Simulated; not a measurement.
An ordered 4-atom cell of LuScP2 on the rocksalt lattice (R-3m), relaxed with r2SCAN. The symmetry is R-3m (No. 166, trigonal); a = 3.835 Å, c = 18.753 Å in the conventional setting, 19.90 Å³ an atom. Around Sc lie 6 P at 2.68 Å; around Lu lie 6 P at 2.74 Å; around P lie 3 Sc at 2.68 Å and 3 Lu at 2.74 Å.

```xyz
4
Lattice="1.9173 1.1069 6.2511 -1.9173 1.1069 6.2511 0.0000 -2.2139 6.2511" Properties=species:S:1:pos:R:3 pbc="T T T"
Sc    1.9173    1.1069    6.2511
Lu    0.0000    0.0000    9.3766
P     0.0000    0.0000    4.7407
P     0.0000    0.0000   14.0125
```

The questions ask for values computed with a PAW code on this geometry. The cell comes from a prototype generator: it can be a known phase or a hypothetical one. No magnetic order is allowed.

(1) Is there a gap with PBE, and of what kind?

(2) Estimate the gap with PBE+SOC on 8×8×8.

(3) How does the gap change from PBE to r2SCAN (8×8×8)?

(4) What do these levels agree on?

Results:

(1) PBE gives no gap: the lowest nominally empty band dips 1.28 eV below the top of the last filled one (its bottom at F, the top at Γ), so the cell is a metal or semimetal at this level.

(2) PBE+SOC gives no gap: the lowest nominally empty band dips 1.32 eV below the top of the last filled one (its bottom at F, the top at Γ), so the cell is a metal or semimetal at this level.

(3) r2SCAN gives no gap: the lowest nominally empty band dips 1.04 eV below the top of the last filled one (its bottom at F, the top at Γ), so the cell is a metal or semimetal at this level.

(4) No level opens a gap, but no hybrid is among them, and semilocal functionals can close a real gap.

Only the levels marked +SOC include spin-orbit coupling.

Cost: 5 timed runs behind this (inputs of 4 atoms) needed 8.8 to 59 s of wall time each (median 28 s), on 2 threads of Arm Neoverse V1. Of these: PBE band structure, 8.8 s; r2SCAN single point, 19 s; PBE relaxation, 28 s; r2SCAN relaxation, 49 s. Launch command: `dft run input.yaml --threads 2 --pin off --max-ram 2211MiB --backend cpu --events-out ev --progress --plain --runs-dir out`. The times give a sense of scale, and aren't a controlled comparison. The hosts were shared, so the times are rough. The program was a development build.
